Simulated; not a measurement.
Level of theory: DFT PBE, scalar-relativistic, plane waves, PAW. Settings: cutoff 420 eV, Γ-centred meshes spaced at most about 0.3 Å⁻¹, and about 0.25 Å⁻¹ or finer for metals (2π included), Gaussian smearing. No spin polarisation.

These are static total energies at zero pressure.

Two forms of TePbS4 were relaxed alike.

A.

```yaml
crystal:
  lattice:
    - [-2.64335, 4.23237, 4.55583]
    - [2.64335, -4.23237, 4.55583]
    - [2.64335, 4.23237, -4.55583]
  atoms:
    - { symbol: Te, position: [0.23730, 0.73730, 0.50000] }
    - { symbol: Pb, position: [0.88075, 0.38075, 0.50000] }
    - { symbol: S, position: [0.90352, 0.88690, 0.41021] }
    - { symbol: S, position: [0.47669, 0.49330, 0.58979] }
    - { symbol: S, position: [0.90352, 0.49330, 0.01662] }
    - { symbol: S, position: [0.47669, 0.88690, 0.98338] }
```

B.

```yaml
crystal:
  lattice:
    - [7.73006, 0.00000, 0.00000]
    - [0.00000, 4.27364, 2.38813]
    - [0.00000, -4.27364, 2.38813]
  atoms:
    - { symbol: Te, position: [0.50000, 0.17306, 0.17306] }
    - { symbol: Pb, position: [0.00000, 0.40952, 0.40952] }
    - { symbol: S, position: [0.75085, 0.95429, 0.39023] }
    - { symbol: S, position: [0.24915, 0.39023, 0.95429] }
    - { symbol: S, position: [0.75085, 0.39023, 0.95429] }
    - { symbol: S, position: [0.24915, 0.95429, 0.39023] }
```

Question: Which form is favoured at zero pressure, and by what margin per atom?

Answer: B is lower, by 26 meV/atom. A has space group Imm2 (No. 44), 34.0 Å³/atom and a gap of 0.70 eV on its mesh; B has space group Amm2 (No. 38), 26.3 Å³/atom and no gap. Counting S atoms around Pb and Te (those within 1.25 times the shortest such distance or 1.15 times the sum of covalent radii; a plus sign parts nearer from farther groups; the shortest distance is added where it is long for a bond), A has Te 4, Pb 4 from 3.0 Å and B has Te 4, Pb 4+4. A holds S–S pairs (shortest 2.08 Å); in B the shortest S–S distance is 2.45 Å, near bonding range too. The denser one is the lower, and pressure would at first widen the difference. Even the lower one lies +0.06 eV/atom against the reference forms of the elements (uncorrected), so neither is stable at this level. In A, Te has 4 S at 2.67 Å and 1 Pb at 3.25 Å; around Pb lie 4 S at 2.97 Å and 1 Te at 3.25 Å; around S lie 1 S at 2.08 Å, 1 Te at 2.67 Å and 1 Pb at 2.97 Å. In B, around Te lie 4 S at 2.69 Å; Pb has 4 S at 2.91 Å and 4 S at 3.33 Å; S has 2 S at 2.45 Å, 1 Te at 2.69 Å, 1 Pb at 2.91 Å and 1 Pb at 3.33 Å. Both come from invented guesses.

For metals, differences of a few meV/atom aren't resolved. These runs have no spin–orbit coupling, which can matter for Pb and Te. Kohn–Sham gaps at this level usually fall short of measured ones. The missing spin–orbit coupling can work the other way here. Cells relaxed within their symmetry can be saddle points.
